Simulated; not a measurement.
A relaxation computed with an electronic-structure code, from input to last step.

```yaml
crystal:
  lattice:
    - [-5.11532338, 5.11532338, 0.0]
    - [-5.11532338, 0.0, 5.11532338]
    - [0.0, 5.11532338, 5.11532338]
  atoms:
    - { symbol: B, position: [0.9980115363, 0.0027420295, 0.9971320854] }
    - { symbol: B, position: [0.4973795251, 0.9993625544, 0.9991172286] }
    - { symbol: B, position: [0.002451819, 0.9964217054, 0.4977685809] }
    - { symbol: B, position: [0.5007787707, 0.9984541382, 0.4992277595] }
    - { symbol: Al, position: [0.9998726338, 0.4992166094, 0.0014268089] }
    - { symbol: Al, position: [0.4954553589, 0.4974566587, 0.0055878585] }
    - { symbol: Al, position: [0.0046303632, 0.4991117691, 0.4991384068] }
    - { symbol: Al, position: [0.4998421382, 0.4962750544, 0.5047200385] }
    - { symbol: As, position: [0.8782514975, 0.8733405469, 0.3723863512] }
    - { symbol: As, position: [0.3772763319, 0.8792909389, 0.3654892575] }
    - { symbol: As, position: [0.879690508, 0.3726316809, 0.3742254041] }
    - { symbol: As, position: [0.8755249927, 0.8749267367, 0.8752880304] }
    - { symbol: As, position: [0.3740547845, 0.3756759598, 0.3746062296] }
    - { symbol: As, position: [0.3757134504, 0.8754492071, 0.8738131443] }
    - { symbol: As, position: [0.8759221989, 0.3740161849, 0.8757597004] }
    - { symbol: As, position: [0.3775889595, 0.3728793519, 0.8752108066] }
  symmetry: { detect: false }
basis:
  ecutwfc: 420
kpoints:
  mp_grid: { grid: [2, 2, 2], shift: [0.5, 0.5, 0.5] }
hamiltonian:
  xc: pbe
scf:
  occupations: { method: gaussian, width: 0.1 }
  lower_state_search: "off"
output:
  forces: true
  stress: true
  eigenvalues: true
relax:
  adjacent_minimum: "off"
  f_tol: 0.04
  max_steps: 50
  cell: { stress_tol: 0.3 }
```

```bash
dft run input.yaml --threads 4 --pin off --max-ram 9216MiB --backend cpu --events-out ev --progress --plain --runs-dir out
```

Method: DFT PBE, scalar-relativistic, plane waves, PAW.

Of 6 frames 6 are shown, positions in Å and forces in eV/Å; the SCF threshold varies from step to step. Steps run on the plane waves of an earlier cell, with a Pulay correction in the pressure. The basis is chosen afresh for the last frame, the zero of the energies, and at times for earlier ones too; energy and pressure can step there, also at an unchanged geometry. Where two frames share a geometry here, they differ by under 2 meV/atom and 0.3 GPa.

```xyz
16
Lattice="-5.1153 5.1153 0.0000 -5.1153 0.0000 5.1153 0.0000 5.1153 5.1153" Properties=species:S:1:pos:R:3:forces:R:3 pbc="T T T" step=1 free_energy_over_end_meV_per_atom=247.04 pressure_GPa=15.73
B    -5.1192   10.2058    5.1147   -0.1756    0.1404    0.0899
B    -7.6563    7.6551   10.2229   -0.4299   -0.0248    0.0275
B    -5.1096    2.5588    7.6433   -0.2878   -0.0947    0.2580
B    -7.6691    5.1154    7.6611   -0.2211   -0.1258    0.0697
Al   -7.6683    5.1220    2.5610    0.0140    0.2863   -0.4173
Al   -5.0791    2.5630    2.5732   -0.6401    0.2208   -0.5915
Al   -2.5768    2.5769    5.1064    0.8311    0.0555    0.0566
Al   -5.0955    5.1387    5.1204   -0.6473   -0.1591   -0.4260
As   -8.9600    6.3974    6.3723   -2.1773   -2.4862    2.3617
As   -6.4277    3.7995    6.3675   -1.4191   -1.5208    1.9663
As   -6.4060    6.4142    3.8204    2.4872    1.9650   -1.6694
As   -8.9541    8.9560    8.9529   -2.1546   -2.3751    2.0348
As   -3.8351    3.8296    3.8379    2.0024    2.8983   -2.0276
As   -6.4001    6.3917    8.9480   -1.9517   -2.3104    1.9609
As   -6.3938    8.9604    6.3930    2.2562    1.6037   -1.8684
As   -3.8389    6.4085    6.3844    2.5135    1.9270   -1.8253
16
Lattice="-5.2453 5.2406 -0.1272 -5.1367 -0.0186 5.1371 0.1114 5.2249 5.2299" Properties=species:S:1:pos:R:3:forces:R:3 pbc="T T T" step=2 free_energy_over_end_meV_per_atom=39.62 pressure_GPa=3.08
B    -5.1249   10.5052    5.0778   -0.5310   -0.8776    0.5438
B    -7.6269    7.8762   10.2933   -0.6518   -0.9597    0.4485
B    -5.0800    2.6304    7.7189   -0.4436   -0.8395    0.6250
B    -7.6908    5.2531    7.6620   -0.5415   -0.8908    0.6071
Al   -7.8266    5.2304    2.4559   -0.1119    0.0088   -0.0426
Al   -5.1977    2.6144    2.5238   -0.2391    0.0025   -0.0358
Al   -2.5386    2.6079    5.1947    0.0659    0.0029    0.0883
Al   -5.1425    5.2450    5.1255   -0.1911   -0.1093    0.0018
As   -9.1440    6.4051    6.4430    0.2106    0.4699   -0.3474
As   -6.5146    3.7864    6.4992    0.2748    0.6215   -0.3314
As   -6.3725    6.6226    3.6607    0.3221    0.3334   -0.2373
As   -9.0946    9.0163    9.0475    0.2915    0.5185   -0.1867
As   -3.7430    3.9945    3.7331    0.3285    0.4640   -0.3436
As   -6.4759    6.3975    9.1170    0.3740    0.5611   -0.2547
As   -6.3100    9.2280    6.2805    0.3534    0.2725   -0.2775
As   -3.6898    6.6083    6.3483    0.4890    0.4213   -0.2573
16
Lattice="-5.2120 5.1982 -0.0688 -5.3241 -0.1809 5.3258 0.0649 5.1943 5.2099" Properties=species:S:1:pos:R:3:forces:R:3 pbc="T T T" step=3 free_energy_over_end_meV_per_atom=3.26 pressure_GPa=-0.21
B    -5.1696   10.3938    5.1496   -0.1014   -0.2157    0.1176
B    -7.8817    7.6204   10.5207   -0.1653   -0.2614    0.0592
B    -5.3207    2.4146    7.9379   -0.0489   -0.1958    0.1431
B    -7.9191    5.0148    7.9069   -0.1204   -0.2228    0.1387
Al   -7.8966    5.0794    2.6149    0.1592    0.2915   -0.2282
Al   -5.2918    2.4835    2.6521    0.1540    0.2767   -0.2172
Al   -2.6564    2.4837    5.2912    0.1991    0.2748   -0.2000
Al   -5.2564    5.0918    5.2516    0.1591    0.2277   -0.2093
As   -9.2893    6.2434    6.6395   -0.0542    0.0439    0.0147
As   -6.6772    3.6491    6.6711   -0.0650    0.0587    0.0338
As   -6.3960    6.5481    3.7432   -0.0398   -0.0960    0.0611
As   -9.2589    8.8430    9.2394   -0.0315    0.0186    0.0849
As   -3.7863    3.9462    3.7809   -0.0249   -0.0727    0.0390
As   -6.6544    6.2430    9.2776   -0.0123    0.0629    0.0550
As   -6.3563    9.1437    6.3490   -0.0328   -0.1249    0.0521
As   -3.7525    6.5454    6.3871    0.0251   -0.0653    0.0555
16
Lattice="-5.2171 5.2087 -0.0669 -5.3208 -0.1707 5.3207 0.0663 5.2080 5.2164" Properties=species:S:1:pos:R:3:forces:R:3 pbc="T T T" step=4 free_energy_over_end_meV_per_atom=1.21 pressure_GPa=0.03
B    -5.1772   10.4015    5.1690   -0.0116   -0.0376    0.0122
B    -7.8892    7.6265   10.5230   -0.0126   -0.0362    0.0112
B    -5.3149    2.4178    7.9485   -0.0078   -0.0342    0.0116
B    -7.9231    5.0217    7.9151   -0.0111   -0.0347    0.0106
Al   -7.8913    5.1225    2.5992   -0.0356   -0.0428    0.0388
Al   -5.2822    2.5175    2.6331   -0.0358   -0.0419    0.0372
Al   -2.6406    2.5190    5.2758   -0.0373   -0.0463    0.0345
Al   -5.2494    5.1231    5.2404   -0.0370   -0.0433    0.0380
As   -9.2896    6.2671    6.6402    0.0273    0.0449   -0.0280
As   -6.6806    3.6629    6.6731    0.0262    0.0450   -0.0275
As   -6.4021    6.5623    3.7512    0.0199    0.0315   -0.0192
As   -9.2565    8.8709    9.2483    0.0280    0.0458   -0.0306
As   -3.7926    3.9569    3.7850    0.0199    0.0346   -0.0208
As   -6.6480    6.2661    9.2813    0.0289    0.0474   -0.0264
As   -6.3670    9.1658    6.3601    0.0197    0.0358   -0.0202
As   -3.7589    6.5615    6.3924    0.0189    0.0319   -0.0212
16
Lattice="-5.2188 5.2126 -0.0683 -5.3145 -0.1639 5.3142 0.0685 5.2129 5.2189" Properties=species:S:1:pos:R:3:forces:R:3 pbc="T T T" step=5 free_energy_over_end_meV_per_atom=1.13 pressure_GPa=0.07
B    -5.1762   10.4079    5.1697    0.0041    0.0078   -0.0052
B    -7.8813    7.6377   10.5180    0.0026    0.0079   -0.0055
B    -5.3066    2.4248    7.9428    0.0035    0.0075   -0.0048
B    -7.9159    5.0310    7.9087    0.0043    0.0090   -0.0042
Al   -7.8917    5.1290    2.5969    0.0059    0.0090   -0.0044
Al   -5.2817    2.5223    2.6313    0.0053    0.0092   -0.0048
Al   -2.6382    2.5236    5.2757    0.0040    0.0060   -0.0072
Al   -5.2480    5.1296    5.2403    0.0038    0.0061   -0.0050
As   -9.2824    6.2810    6.6318   -0.0138   -0.0236    0.0140
As   -6.6730    3.6748    6.6656   -0.0135   -0.0235    0.0145
As   -6.4010    6.5701    3.7495    0.0058    0.0085   -0.0050
As   -9.2482    8.8873    9.2407   -0.0141   -0.0238    0.0174
As   -3.7909    3.9633    3.7838    0.0056    0.0083   -0.0045
As   -6.6386    6.2810    9.2752   -0.0145   -0.0252    0.0139
As   -6.3653    9.1764    6.3593    0.0054    0.0081   -0.0049
As   -3.7565    6.5698    6.3926    0.0058    0.0089   -0.0046
16
Lattice="-5.2188 5.2126 -0.0683 -5.3145 -0.1639 5.3142 0.0685 5.2129 5.2189" Properties=species:S:1:pos:R:3:forces:R:3 pbc="T T T" step=6 free_energy_over_end_meV_per_atom=0.00 pressure_GPa=0.14
B    -5.1762   10.4079    5.1697    0.0036    0.0073   -0.0047
B    -7.8813    7.6377   10.5180    0.0021    0.0074   -0.0050
B    -5.3066    2.4248    7.9428    0.0031    0.0070   -0.0043
B    -7.9159    5.0310    7.9087    0.0038    0.0084   -0.0037
Al   -7.8917    5.1290    2.5969    0.0055    0.0089   -0.0040
Al   -5.2817    2.5223    2.6313    0.0049    0.0091   -0.0044
Al   -2.6382    2.5236    5.2757    0.0036    0.0058   -0.0068
Al   -5.2480    5.1296    5.2403    0.0035    0.0060   -0.0046
As   -9.2824    6.2810    6.6318   -0.0135   -0.0233    0.0137
As   -6.6730    3.6748    6.6656   -0.0132   -0.0232    0.0143
As   -6.4010    6.5701    3.7495    0.0063    0.0089   -0.0055
As   -9.2482    8.8873    9.2407   -0.0138   -0.0235    0.0171
As   -3.7909    3.9633    3.7838    0.0061    0.0087   -0.0051
As   -6.6386    6.2810    9.2752   -0.0142   -0.0249    0.0136
As   -6.3653    9.1764    6.3593    0.0059    0.0084   -0.0054
As   -3.7565    6.5698    6.3926    0.0063    0.0092   -0.0052
```

Time: 23 s on 4 threads of Intel(R) Xeon(R) Platinum 8259CL CPU @ 2.50GHz (Skylake/Cascade Lake) (shared host), peak memory 0.87 GiB.

The k mesh is coarse.